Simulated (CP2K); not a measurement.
# PtS (F-43m) in CP2K: equation of state, part 2 of 2

CP2K 2026.2. Earlier steps stand in the parts before.

## 3. Single point, PBE, 23.79 Å³/atom (volume scaled by 0.98)

Contents of pts_eos.inp:

```
&GLOBAL
  PROJECT pts_eos
  RUN_TYPE ENERGY_FORCE
  PRINT_LEVEL LOW
&END GLOBAL
&FORCE_EVAL
  METHOD QS
  STRESS_TENSOR ANALYTICAL
  &DFT
    BASIS_SET_FILE_NAME BASIS_MOLOPT_UZH
    POTENTIAL_FILE_NAME POTENTIAL_UZH
    WFN_RESTART_FILE_NAME previous-RESTART.kp
    &MGRID
      CUTOFF 450
      REL_CUTOFF 60
      NGRIDS 5
    &END MGRID
    &QS
      METHOD GPW
      EPS_DEFAULT 1.0E-10
    &END QS
    &KPOINTS
      SCHEME MONKHORST-PACK 8 8 8
      GAMMA_CENTERED T
      SYMMETRY T
      SYMMETRY_BACKEND SPGLIB
    &END KPOINTS
    &SCF
      SCF_GUESS RESTART
      EPS_SCF 1.0E-6
      MAX_SCF 100
      ADDED_MOS 13
      CHOLESKY OFF
      EPS_EIGVAL 1.0E-7
      &DIAGONALIZATION ON
        ALGORITHM STANDARD
      &END DIAGONALIZATION
      &MIXING ON
        METHOD BROYDEN_MIXING
        ALPHA 0.4
        BETA 1.5
        NBUFFER 8
      &END MIXING
      &SMEAR ON
        METHOD FERMI_DIRAC
        ELECTRONIC_TEMPERATURE 580.23
      &END SMEAR
    &END SCF
    &XC
      &XC_FUNCTIONAL PBE
      &END XC_FUNCTIONAL
    &END XC
    &PRINT
      &KPOINTS ON
      &END KPOINTS
      &MULLIKEN ON
      &END MULLIKEN
      &MO ON
        ENERGIES T
        OCCUPATION_NUMBERS T
        &EACH
          QS_SCF 0
        &END EACH
        ADD_LAST NUMERIC
      &END MO
    &END PRINT
  &END DFT
  &SUBSYS
    &CELL
      A 4.0672435201 0.0000000000 0.0000000000
      B 2.0336217600 3.5223362118 0.0000000000
      C 2.0336217600 1.1741120706 3.3208904280
      PERIODIC XYZ
    &END CELL
    &COORD
      SCALED
      Pt  0.0000000000 0.0000000000 0.0000000000
      S   0.2500000000 0.2500000000 0.2500000000
    &END COORD
    &KIND Pt
      BASIS_SET TZVP-MOLOPT-PBE-GTH-q18
      POTENTIAL GTH-PBE-q18
    &END KIND
    &KIND S
      BASIS_SET TZVP-MOLOPT-PBE-GTH-q6
      POTENTIAL GTH-PBE-q6
    &END KIND
    &PRINT
      &ATOMIC_COORDINATES ON
      &END ATOMIC_COORDINATES
      &CELL ON
      &END CELL
    &END PRINT
  &END SUBSYS
  &PRINT
    &FORCES ON
    &END FORCES
    &STRESS_TENSOR ON
    &END STRESS_TENSOR
  &END PRINT
&END FORCE_EVAL
```

Potentials or basis: POTENTIAL_UZH Pt GTH-PBE-q18, S GTH-PBE-q6; TZVP-MOLOPT-PBE-GTH basis.

The run is started by

```bash
OMP_NUM_THREADS=1 cp2k.psmp -i pts_eos.inp -o pts_eos.out
```

Run time: 19 s. Hardware: 1 thread of Arm Neoverse V1, shared host; peak memory 0.28 GiB.

Results (log left out):

```
Free energy            : -3548.4683 eV
Pressure               : -12.7 GPa
Band gap on the k mesh : none (metal or under the smearing width)
Mulliken charges       : Pt +0.22; S -0.22 e
```

Caveat: Mulliken charges move with the basis; the basis of atomic orbitals isn't converged, which shifts pressures, moduli and gaps.

## 4. Single point, PBE, 24.76 Å³/atom (volume scaled by 1.02)

pts_eos.inp, as its differences from that of step 3:

```diff
@@ -69,5 +69,5 @@
     &CELL
-      A 4.0672435201 0.0000000000 0.0000000000
-      B 2.0336217600 3.5223362118 0.0000000000
-      C 2.0336217600 1.1741120706 3.3208904280
+      A 4.1218439081 0.0000000000 0.0000000000
+      B 2.0609219540 3.5696215349 0.0000000000
+      C 2.0609219540 1.1898738449 3.3654714581
       PERIODIC XYZ
```

Potentials or basis: POTENTIAL_UZH Pt GTH-PBE-q18, S GTH-PBE-q6; TZVP-MOLOPT-PBE-GTH basis.

The run is started by

```bash
OMP_NUM_THREADS=1 cp2k.psmp -i pts_eos.inp -o pts_eos.out
```

pts_eos.out:

```text

 CP2K| version string:                                       CP2K version 2026.2
 CP2K| Input file name                                               pts_eos.inp

 GLOBAL| Force Environment number                                              1
 GLOBAL| Basis set file name                                    BASIS_MOLOPT_UZH
 GLOBAL| Potential file name                                       POTENTIAL_UZH
 GLOBAL| MM Potential file name                                     MM_POTENTIAL
 GLOBAL| Coordinate file name                                      __STD_INPUT__
 GLOBAL| Method name                                                        CP2K
 GLOBAL| Project name                                                    pts_eos
 GLOBAL| Run type                                                   ENERGY_FORCE
 GLOBAL| FFT library                                                       FFTW3
[... 8 lines left out ...]
 GLOBAL| CPU model name                                                  UNKNOWN

 CELL| Volume [angstrom^3]:                                            49.517604
 CELL| Vector a [angstrom]:       4.122     0.000     0.000   |a| =     4.121844
 CELL| Vector b [angstrom]:       2.061     3.570     0.000   |b| =     4.121844
 CELL| Vector c [angstrom]:       2.061     1.190     3.365   |c| =     4.121844
 CELL| Angle (b,c), alpha [degree]:                                    60.000000
 CELL| Angle (a,c), beta  [degree]:                                    60.000000
 CELL| Angle (a,b), gamma [degree]:                                    60.000000
 CELL| Numerically orthorhombic:                                              NO
 CELL| Periodicity                                                           XYZ

[... 154 lines left out ...]
 MO|      4              -1.729085             -47.050801               2.000000
 MO|      5              -0.291736              -7.938544               2.000000
 MO|      6               0.003937               0.107144               2.000000
[... 420 lines left out ...]
 MO|     24               0.963191              26.209749               0.000000
 MO|     25               1.035709              28.183078               0.000000
 MO| Sum:                                                              24.001970
 MO| E(Fermi):            0.194333 a.u.          5.288078 eV

 [... the levels of further k-points ...]

 !-----------------------------------------------------------------------------!
                     Mulliken Population Analysis

 #  Atom  Element  Kind  Atomic population                           Net charge
       1     Pt       1         17.777032                              0.222968
       2     S        2          6.222968                             -0.222968
 # Total charge                             24.000000                 -0.000000

 !-----------------------------------------------------------------------------!

 ENERGY| Total FORCE_EVAL ( QS ) energy [hartree]           -130.397834838150715

 FORCES| Atomic forces [hartree/bohr]
 FORCES|   Atom     x               y               z               |f|
 FORCES|      1 -9.70198108E-09 -7.18601110E-10  2.44082662E-09   1.00300777E-08
 FORCES|      2  9.61813661E-09  6.70406660E-10 -2.47517417E-09   9.95411896E-09
 FORCES| Sum    -8.38444702E-11 -4.81944508E-11 -3.43475519E-11
 FORCES| Total atomic force                                       1.02627261E-10

 STRESS| Analytical stress tensor [bar]
 STRESS|                        x                   y                   z
 STRESS|      x       -1.40693558038E+05   2.57954641660E-01   1.82788947927E-01
 STRESS|      y        2.57954641660E-01  -1.40693856176E+05   9.92683969480E-02
 STRESS|      z        1.82788947927E-01   9.92683969480E-02  -1.40693913827E+05
 STRESS| 1/3 Trace                                            -1.40693776014E+05
 STRESS| Determinant                                          -2.78499652010E+15

 STRESS| Eigenvectors and eigenvalues of the analytical stress tensor [bar]
 STRESS|                        1                   2                   3
 STRESS| Eigenvalues  -1.40694006468E+05  -1.40693987039E+05  -1.40693334534E+05
 STRESS|      x          -0.558285154732     -0.146865511406      0.816546512800
 STRESS|      y           0.789201746211     -0.397567494896      0.468081927423
 STRESS|      z           0.255887259909      0.905743125042      0.337862548464
```

Run time: 20 s. Hardware: 1 thread of Arm Neoverse V1, shared host; peak memory 0.28 GiB.

What came out:

| Item | Value |
| --- | --- |
| Free energy | -3548.3055 eV |
| Pressure | -14.1 GPa |
| Band gap on the k mesh | none (metal or under the smearing width) |
| Mulliken charges | Pt +0.22; S -0.22 e |

Caveat: Mulliken charges move with the basis; the basis of atomic orbitals isn't converged, which shifts pressures, moduli and gaps.

## 5. Single point, PBE, 23.30 Å³/atom (volume scaled by 0.96)

pts_eos.inp, as its differences from that of step 4:

```diff
@@ -69,5 +69,5 @@
     &CELL
-      A 4.1218439081 0.0000000000 0.0000000000
-      B 2.0609219540 3.5696215349 0.0000000000
-      C 2.0609219540 1.1898738449 3.3654714581
+      A 4.0393848135 0.0000000000 0.0000000000
+      B 2.0196924067 3.4982098642 0.0000000000
+      C 2.0196924067 1.1660699547 3.2981438893
       PERIODIC XYZ
```

The run is started by

```bash
OMP_NUM_THREADS=1 cp2k.psmp -i pts_eos.inp -o pts_eos.out
```

Run time: 20 s. Hardware: 1 thread of Arm Neoverse V1, shared host; peak memory 0.28 GiB.

The run converged. Its results:

```yaml
Free_energy: -3548.5427 eV
Pressure: -11.8 GPa
Band_gap_on_the_k_mesh: none (metal or under the smearing width)
Mulliken_charges: Pt +0.22; S -0.22 e
```

Caveat: Mulliken charges move with the basis; the basis of atomic orbitals isn't converged, which shifts pressures, moduli and gaps.

## 6. Single point, PBE, 25.24 Å³/atom (volume scaled by 1.04)

pts_eos.inp, as its differences from that of step 5:

```diff
@@ -69,5 +69,5 @@
     &CELL
-      A 4.0393848135 0.0000000000 0.0000000000
-      B 2.0196924067 3.4982098642 0.0000000000
-      C 2.0196924067 1.1660699547 3.2981438893
+      A 4.1486098783 0.0000000000 0.0000000000
+      B 2.0743049391 3.5928015450 0.0000000000
+      C 2.0743049391 1.1976005150 3.3873257813
       PERIODIC XYZ
```

Potentials or basis: POTENTIAL_UZH Pt GTH-PBE-q18, S GTH-PBE-q6; TZVP-MOLOPT-PBE-GTH basis.

The run is started by

```bash
OMP_NUM_THREADS=1 cp2k.psmp -i pts_eos.inp -o pts_eos.out
```

It took 20 s on 1 thread of Arm Neoverse V1, shared host; peak memory 0.28 GiB.

It converged, with:

- Free energy: -3548.2187 eV
- Pressure: -14.6 GPa
- Band gap on the k mesh: none (metal or under the smearing width)
- Mulliken charges: Pt +0.22; S -0.22 e

Caveat: Mulliken charges move with the basis; the basis of atomic orbitals isn't converged, which shifts pressures, moduli and gaps.

## 7. Single point, PBE, 22.82 Å³/atom (volume scaled by 0.94)

pts_eos.inp, as its differences from that of step 6:

```diff
@@ -69,5 +69,5 @@
     &CELL
-      A 4.1486098783 0.0000000000 0.0000000000
-      B 2.0743049391 3.5928015450 0.0000000000
-      C 2.0743049391 1.1976005150 3.3873257813
+      A 4.0111364430 0.0000000000 0.0000000000
+      B 2.0055682215 3.4737460578 0.0000000000
+      C 2.0055682215 1.1579153526 3.2750791914
       PERIODIC XYZ
```

The run is started by

```bash
OMP_NUM_THREADS=1 cp2k.psmp -i pts_eos.inp -o pts_eos.out
```

Run time: 21 s. Hardware: 1 thread of Arm Neoverse V1, shared host; peak memory 0.28 GiB.

Results (log left out):

* Free energy: -3548.6113 eV
* Pressure: -10.8 GPa
* Band gap on the k mesh: none (metal or under the smearing width)
* Mulliken charges: Pt +0.22; S -0.22 e

Caveat: Mulliken charges move with the basis; the basis of atomic orbitals isn't converged, which shifts pressures, moduli and gaps.

## 8. Single point, PBE, 25.73 Å³/atom (volume scaled by 1.06)

pts_eos.inp, as its differences from that of step 7:

```diff
@@ -69,5 +69,5 @@
     &CELL
-      A 4.0111364430 0.0000000000 0.0000000000
-      B 2.0055682215 3.4737460578 0.0000000000
-      C 2.0055682215 1.1579153526 3.2750791914
+      A 4.1750348575 0.0000000000 0.0000000000
+      B 2.0875174287 3.6156862483 0.0000000000
+      C 2.0875174287 1.2052287494 3.4089016864
       PERIODIC XYZ
```

The run is started by

```bash
OMP_NUM_THREADS=1 cp2k.psmp -i pts_eos.inp -o pts_eos.out
```

Run time: 19 s. Hardware: 1 thread of Arm Neoverse V1, shared host; peak memory 0.28 GiB.

Results (log left out):

- Free energy: -3548.1290 eV
- Pressure: -15.0 GPa
- Band gap on the k mesh: none (metal or under the smearing width)
- Mulliken charges: Pt +0.22; S -0.22 e

Caveat: Mulliken charges move with the basis; the basis of atomic orbitals isn't converged, which shifts pressures, moduli and gaps.

## 9. Equation of state, PBE

Potentials or basis: POTENTIAL_UZH Pt GTH-PBE-q18, S GTH-PBE-q6; TZVP-MOLOPT-PBE-GTH basis.

This step only gathers the single runs of the series.

What came out:

* Equilibrium volume: outside the volumes run

Energy against volume, from the lowest point:
```csv
volume (Å³/atom),energy (meV/atom)
22.817,0.00
23.302,34.29
23.788,71.49
24.273,111.14
24.759,152.86
25.244,196.30
25.730,241.15
```

Caveat: the basis of atomic orbitals isn't converged, which shifts pressures, moduli and gaps.
